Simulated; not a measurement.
Computed with an electronic-structure code, DFT PBE, scalar-relativistic, plane waves, PAW. Cutoff 420 eV, Γ-centred meshes of about 0.25 Å⁻¹ or finer for metals and 0.3 Å⁻¹ for insulators (2π included), Gaussian smearing. Collinear spin where magnetic atoms keep a moment.

These relaxed cells of MgTi2N3 both derive from the rock-salt structure, more or less distorted, and differ in how Mg and Ti are arranged on its sites.

Cell 1. (no moments)

```cif
data_structure
_symmetry_space_group_name_H-M 'P-3m1'
_symmetry_Int_Tables_number 164
_cell_length_a 3.0099
_cell_length_b 3.0099
_cell_length_c 7.4903
_cell_angle_alpha 90.000
_cell_angle_beta 90.000
_cell_angle_gamma 120.000
_cell_volume 58.77
loop_
_atom_site_label
_atom_site_type_symbol
_atom_site_symmetry_multiplicity
_atom_site_Wyckoff_symbol
_atom_site_fract_x
_atom_site_fract_y
_atom_site_fract_z
_atom_site_occupancy
Mg1 Mg 1 b 0.00000 0.00000 0.50000 1
Ti1 Ti 2 d 0.33333 0.66667 0.16607 1
N1 N 2 d 0.33333 0.66667 0.68088 1
N2 N 1 a 0.00000 0.00000 0.00000 1
```

Cell 2. (no moments)

```cif
data_structure
_symmetry_space_group_name_H-M 'I4/mmm'
_symmetry_Int_Tables_number 139
_cell_length_a 3.0212
_cell_length_b 3.0212
_cell_length_c 12.7199
_cell_angle_alpha 90.000
_cell_angle_beta 90.000
_cell_angle_gamma 90.000
_cell_volume 116.10
loop_
_atom_site_label
_atom_site_type_symbol
_atom_site_symmetry_multiplicity
_atom_site_Wyckoff_symbol
_atom_site_fract_x
_atom_site_fract_y
_atom_site_fract_z
_atom_site_occupancy
Mg1 Mg 2 a 0.00000 0.00000 0.00000 1
Ti1 Ti 4 e 0.00000 0.00000 0.33870 1
N1 N 4 e 0.50000 0.50000 0.32982 1
N2 N 2 b 0.50000 0.50000 0.00000 1
```

Q: Which ordering is lower in energy, and by how much?

A: Cell 1 (P-3m1) is lower; cell 2 (I4/mmm) lies 33 meV/atom higher. Cell 1, 9.8 Å³/atom, no gap on its mesh: Mg has 6 N at 2.20 Å, 6 Mg at 3.01 Å and 6 Ti at 3.05 Å; Ti has 6 N at 2.08–2.14 Å, 9 Ti at 3.01–3.03 Å and 3 Mg at 3.05 Å; N on a site of symmetry 3m is surrounded by 3 Ti at 2.08 Å and 3 Mg at 2.20 Å; around N on a site of symmetry -3m lie 6 Ti at 2.14 Å. Cell 2, 9.7 Å³/atom, no gap on its mesh: around Mg lie 6 N at 2.14–2.16 Å and 8 Ti at 2.96 Å; Ti is surrounded by 6 N at 2.05–2.14 Å and 4 Mg at 2.96 Å; around N on a site of symmetry 4mm lie 5 Ti at 2.14 Å and 1 Mg at 2.16 Å; around N on a site of symmetry 4/mmm lie 2 Ti at 2.05 Å and 4 Mg at 2.14 Å.

Trial moments fell under 0.15 μB along the way in I4/mmm; another start might hold them. With atoms moved at random, cell 1 came back. Cell 2 had no clear such test and can be a saddle point. Other orderings may lie lower.

Wall-clock times, where recorded: PBE cell relaxation (3 runs, 6 atoms), 29 to 71 s each on one thread; PBE phonon run, 6.4 min on 3 threads. They ran on AMD EPYC 7R43 (Zen 3). Launch command of the longest: `dft run input.yaml --threads 3 --pin off --max-ram 7680MiB --backend cpu --events-out ev --progress --plain --runs-dir out`. The times give a sense of scale, and aren't a controlled comparison. The hosts were shared with other jobs. The program was a development build.
